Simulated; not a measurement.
Input

```yaml
crystal:
  lattice:
    - [1.6620166887, -7.6045490648, 0.0]
    - [1.6620166887, 7.6045490648, 0.0]
    - [0.0, 0.0, 4.7154033041]
  atoms:
    - { symbol: P, position: [0.0689908123, 0.9310091877, 0.9084753902] }
    - { symbol: P, position: [0.5689908123, 0.4310091877, 0.5915246098] }
    - { symbol: P, position: [0.9310091877, 0.0689908123, 0.0915246098] }
    - { symbol: P, position: [0.4310091877, 0.5689908123, 0.4084753902] }
hamiltonian:
  xc: revpbe0
  pseudopotentials:
    kind: paw
    paw:
      P: "pseudopotentials/P.paw"
basis:
  ecutwfc: 420
  fft_grid_basis: typed
kpoints:
  mp_grid: { grid: [5, 5, 4], shift: [0, 0, 0] }
magnetization:
  spin_polarized: false
scf:
  occupations: { method: fermi_dirac, width: 0.1 }
```

and its output:

```
Engine: dft, x86_64-unknown-linux-gnu
Pseudopotentials: kind: paw
Pseudopotential: P, paw, valence charge 5, recommended cutoff 420 eV (normal) 
Functional definition: revPBE0
  parameter a = 0.25
  parameter kappa = 1.245
  parameter beta = 0.06672455060314922
  exchange = (1 - a)*pbe_x(kappa = kappa, mu = beta*pi^2/3) + a*exact_x
  correlation = pbe_c(beta = beta)
Crystal: 4 atoms, lattice volume = 119.195 Å³
Basis set: ecut = 420 eV, 2343 PW (Γ)
Bands: 14, of which v1, the nominal top of the filled ones, is band 10 counted from 1 (9 counted from 0)
Symmetry: 8 space group operations
Space group: Cmce (ITA 64), of the structure as read, at distance tolerance 4.9e-5 Å
k-points: 27 of 100
Non-local potential: P, projectors of the file, l = 0: 2, l = 1: 2, l = 2: 2
PAW form: soft (Blöchl's): semilocal exchange-correlation on the pseudo side does not see the compensation charge
PAW frozen core: P, regenerated for the run's functional, and the local potential with it (the file was generated under x = pbe(κ = 0.804, μ = 0.2195149727645171), c = pbe(β = 0.06672455060314922))
PAW one-centre angular grid: P, 110 points (default); XC on 64 Gauss nodes
Initial density: superposition of atomic densities (neutral atoms: chi_scale 0, normalization atom), corrected by the library's trained network
Initial wavefunctions: pseudopotential atomic-orbital guess
Functional: x = revpbe(κ = 1.245, μ = 0.2195149727645171), c = pbe(β = 0.06672455060314922), warm-up for x = 0.75 revpbe(κ = 1.245, μ = 0.2195149727645171) + 0.25 exact, c = pbe(β = 0.06672455060314922)
SCF iter   1: F=—  HF=-3032.074067 eV  |F-HF|=—  |Δ(HF+E_count)|=         —  Δρ=2.77e-3  dr2=1.00e-2  ethr=1.77e-3  ⟨swp⟩=7.2  Hψ=1880  notcnv=0
SCF iter   2: F=—  HF=-3032.073533 eV  |F-HF|=—  |Δ(HF+E_count)|=   5.34e-4  Δρ=1.10e-3  dr2=1.65e-3  ethr=5.02e-5  ⟨swp⟩=3.7  Hψ=950  notcnv=0
SCF iter   3: F=—  HF=-3032.073481 eV  |F-HF|=—  |Δ(HF+E_count)|=   5.20e-5  Δρ=6.04e-4  dr2=2.80e-4  ethr=8.25e-6  ⟨swp⟩=3.2  Hψ=863  notcnv=0
SCF iter   4: F=-3032.073602 eV  HF=-3032.073576 eV  |F-HF|=2.59e-5  |Δ(HF+E_count)|=   9.48e-5  Δρ=2.91e-4  dr2=6.18e-5  ethr=1.40e-6  ⟨swp⟩=3.0  Hψ=832  notcnv=0
SCF 1 stopped early in 4 iterations: F = -3032.073602 eV  dr2 = 6.18e-5
Initial density: handed on by an earlier stage of this run
Initial wavefunctions: those handed on with the density
Functional: x = 0.75 revpbe(κ = 1.245, μ = 0.2195149727645171) + 0.25 exact, c = pbe(β = 0.06672455060314922)
Frozen-core exchange: fock
SCF iter   1: F=—  HF=-3032.185946 eV  |F-HF|=—  |Δ(HF+E_count)|=         —  Δρ=3.25e-3  dr2=1.28e-2  ethr=3.09e-6  ⟨swp⟩=7.8  Hψ=1979  notcnv=0
SCF iter   2: F=—  HF=-3032.181544 eV  |F-HF|=—  |Δ(HF+E_count)|=   4.40e-3  Δρ=1.30e-3  dr2=3.40e-3  ethr=3.09e-6  ⟨swp⟩=4.0  Hψ=1083  notcnv=0
SCF iter   3: F=—  HF=-3032.194556 eV  |F-HF|=—  |Δ(HF+E_count)|=   1.30e-2  Δρ=1.04e-3  dr2=1.15e-3  ethr=3.09e-6  ⟨swp⟩=4.0  Hψ=1077  notcnv=0
iter 4 solved again at ethr=1.62e-7 eV; its pass at ethr=3.09e-6 eV (dr2=3.24e-5 eV) is discarded
SCF iter   4: F=—  HF=-3032.194210 eV  |F-HF|=—  |Δ(HF+E_count)|=   3.46e-4  Δρ=2.03e-4  dr2=1.46e-4  ethr=1.62e-7  ⟨swp⟩=2.7  Hψ=1563  notcnv=0
SCF iter   5: F=—  HF=-3032.194882 eV  |F-HF|=—  |Δ(HF+E_count)|=   6.72e-4  Δρ=1.84e-4  dr2=5.37e-5  ethr=1.60e-7  ⟨swp⟩=4.2  Hψ=1092  notcnv=0
SCF iter   6: F=-3032.194865 eV  HF=-3032.194867 eV  |F-HF|=1.45e-6  |Δ(HF+E_count)|=   1.56e-5  Δρ=2.63e-5  dr2=8.12e-6  ethr=1.60e-7  ⟨swp⟩=3.0  Hψ=835  notcnv=0
SCF 2 stopped early in 6 iterations: F = -3032.194865 eV  dr2 = 8.12e-6
hybrid outer 1: dexx = +1.775e-2 eV, tail = 2.16e-5 eV
Frozen-core exchange: fock
SCF iter   1: F=—  HF=-3032.194979 eV  |F-HF|=—  |Δ(HF+E_count)|=         —  Δρ=3.81e-5  dr2=2.18e-6  ethr=5.41e-7  ⟨swp⟩=4.9  Hψ=1042  notcnv=0
iter 2 solved again at ethr=2.32e-10 eV; its pass at ethr=8.48e-9 eV (dr2=4.64e-8 eV) is discarded
SCF iter   2: F=—  HF=-3032.194979 eV  |F-HF|=—  |Δ(HF+E_count)|=   2.62e-7  Δρ=7.37e-6  dr2=6.19e-7  ethr=2.32e-10  ⟨swp⟩=2.9  Hψ=1606  notcnv=0
SCF iter   3: F=—  HF=-3032.194982 eV  |F-HF|=—  |Δ(HF+E_count)|=   3.45e-6  Δρ=1.28e-5  dr2=2.64e-7  ethr=2.32e-10  ⟨swp⟩=4.8  Hψ=1268  notcnv=0  defer=3
SCF iter   4: F=-3032.194982 eV  HF=-3032.194982 eV  |F-HF|=3.22e-10  |Δ(HF+E_count)|=   8.44e-8  Δρ=1.49e-6  dr2=4.98e-8  ethr=2.32e-10  ⟨swp⟩=3.4  Hψ=933  notcnv=0
SCF 3 converged in 4 iterations: F = -3032.194982 eV  dr2 = 4.98e-8
hybrid outer 2: dexx = +4.380e-6 eV, tail = 1.03e-7 eV, Δε = 2.34e-3 eV (about 1.48e-4 eV left of the loop's levels)
hybrid SCF converged: 2 outer / 10 inner (+4 warm-up), last move |dexx| = 4.38e-6 eV, tail = 1.03e-7 eV
Stability not checked: this state was not tested for a lower state beside it, because the functional holds exact exchange (a hybrid, or Hartree-Fock), whose exchange loop this test does not read (fock_operator; see scf.lower_state_search)
Free energy (F): -3032.194982 eV
Frozen-core exchange: fock
Harris-Foulkes:  -3032.194982 eV  (|F-HF|=3.22e-10)
Internal energy: -3032.194980 eV  (E = F + TS)
E sigma→0 (E₀):  -3032.194981 eV
Entropy (-TS):   -0.000002 eV (-0.000 meV/atom)
Fermi energy:    3.154940 eV
--- Per-component energies (eV) ---
  E_band       = -95.292889
  E_kinetic    = 276.282711
  E_local      = -853.167954  (includes V_loc(G=0)·N_el)
  E_nonlocal   = 131.906941
  E_hartree    = 323.126789
  E_xc         = -189.270745
  E_vxc        = -186.811180  (∫ρ·V_xc dr)
  E_exx        = -39.987386  (= α·E_x^exact, valence–valence)
  E_paw        = -2300.721356  (= ΣΔE_a)
  E_vpaw       = -29.782515  (= ΣTr[D̂ρ^β])
  E_aug_tail   = 0.000013  (compensation charges beyond the density's cutoff)
  E_ewald      = -380.004505
  E_core_change = -0.359487  (= ΣΔE_core)
  E_smearing   = -0.000002  (= −TS)
  E_closure    = -0.000000  (closes the sum)
  Σ components = -3032.194982   (vs F -3032.194982, Δ=4.55e-13)
--- Band table (eV; the first three rows and the last of 27) ---
  k-point 0: bands = ["-14.4568", "-11.8015", "-8.2872", "-4.1781", "-3.3489", "-2.8983", "-1.6405", "0.0627", "0.2115", "1.9285", "4.5279", "5.0816"]
  k-point 1: bands = ["-14.1475", "-12.2792", "-8.1464", "-5.6510", "-2.4500", "-1.7415", "-1.4020", "-0.1819", "0.5170", "1.0904", "5.3220", "5.5621"]
  k-point 2: bands = ["-13.3033", "-13.3033", "-7.2659", "-7.2659", "-1.2038", "-1.2038", "-0.7997", "-0.7997", "0.4852", "0.4852", "5.5213", "5.5213"]
  k-point 26: bands = ["-13.3027", "-13.3027", "-7.2765", "-7.2765", "-1.1165", "-1.1165", "-0.7999", "-0.7999", "0.4599", "0.4599", "5.5159", "5.5159"]
  guard bands above this table: 2 of the run's 14 bands. The solve was not asked for them (output.publish_guard_bands: true or output.eigenvalues: true publishes all)
```

The run behind this (4 atoms in its input) took 13 s on 4 threads (processor not recorded). The program was a development build.
